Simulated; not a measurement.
The elements of this relaxed trial crystal are hidden behind letters.

```
lattice vectors (Å)
   7.7674    0.0000    0.0000
  -3.8837    6.7268    0.0000
   0.0000    0.0000    5.1942
fractional positions
X 0.6304 0.0000 0.5000
X 0.0000 0.6304 0.5000
X 0.3696 0.3696 0.5000
Z 0.4123 0.0000 0.0000
Z 0.0000 0.4123 0.0000
Z 0.5877 0.5877 0.0000
Q 0.3333 0.6667 0.0000
Q 0.6667 0.3333 0.0000
```

These are results of an electronic-structure code, DFT PBE, scalar-relativistic, plane waves, PAW, not measurements. The final run on the 8-atom cell used 420 eV, a Γ-centred 6×6×6 mesh, 0.10 eV smearing and no spin polarisation.

- Space group: P-62m (No. 189)
- Conventional cell: a = 7.767 Å, c = 5.194 Å
- Volume per atom: 33.92 Å³
- Density: 1.22 g/cm³
- Formation energy: −0.34 eV/atom
- Gap on the 6×6×6 mesh of the 8-atom cell: 0.03 eV by band count, less than the smearing, so the run treats it as a metal

Energies are uncorrected and count from the elements' standard states at the same level.

Question: X is an s-block element of period 4, Z is an s-block element of period 2 and Q is a p-block element of period 3. Which elements are they?

Answer: X = K, Z = Li, Q = P, so the formula is K3Li3P2. Density times volume gives a mean mass of 1.22 × 33.92/1.6605 = 24.9 u per atom, and this set has 25.0 u. Around K lie 2 Li at 3.10 Å, 4 P at 3.58 Å, 4 Li at 4.01 Å and 4 K at 4.26 Å; around Li lie 2 P at 2.34 Å and 2 K at 3.10 Å; P has 3 Li at 2.34 Å and 6 K at 3.58 Å. Other sets within the hints have nearly the same mass, so mass alone doesn't settle it; this one was computed.

Symmetry constrained the relaxation, so the result can be a saddle point. Another cell of the same search, in R-3m, lies 116 meV/atom lower, so this cell isn't the stable form at this level. Small gaps are read on the mesh alone, and bands can cross between its points.

Cost: 3 of the runs behind this (PBE cell relaxation; inputs of 8 atoms) needed 49 to 90 s of wall time each, on one thread of Arm Neoverse V2. Launch command: `dft run input.yaml --threads 1 --pin off --max-ram 2560MiB --backend cpu --events-out ev --progress --plain --runs-dir out`. The hosts were shared, so the times are rough. The program was a development build.
